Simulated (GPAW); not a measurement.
Crystal: YN.

```xyz
2
Lattice="3.3549 0.0000 0.0000 -1.6774 2.9054 0.0000 0.0000 0.0000 3.0527" Properties=species:S:1:pos:R:3 pbc="T T T"
Y     1.6775    0.9685    0.0000
N     0.0000    1.9369    1.5264
```

The cell was built by a generator and needn't be a form met in nature.

Base run:

```yaml
Program: GPAW 26.7.0
Functional: r2SCAN
Potentials_or_basis: GPAW PAW data sets (gpaw-data 1.2.1)
Cutoff: 800 eV
Basis: pw
k_mesh: 6 × 6 × 6
Occupations: fermi-dirac, width 0.05 eV
Spin: no spin polarisation
```

Its results: band gap on the k mesh 0.25 eV, direct; pressure -2.3 GPa.

The run is repeated on the same cell with these changes: hubbard terms from none to Y d U = 1 eV. What comes out?

Band gap on the k mesh 0.51 eV, direct; pressure 0.4 GPa.

The U term pushes filled and empty states of the shell apart.

Caveats: the PAW data sets were made with another functional, which shifts forces and pressure a little.

A k mesh can miss the band edges.

Run times: two timed runs behind this (inputs of 2 atoms) needed 2.1 min of wall time each, on one thread of Arm Neoverse V2. The hosts were shared with other jobs, which can slow a run.
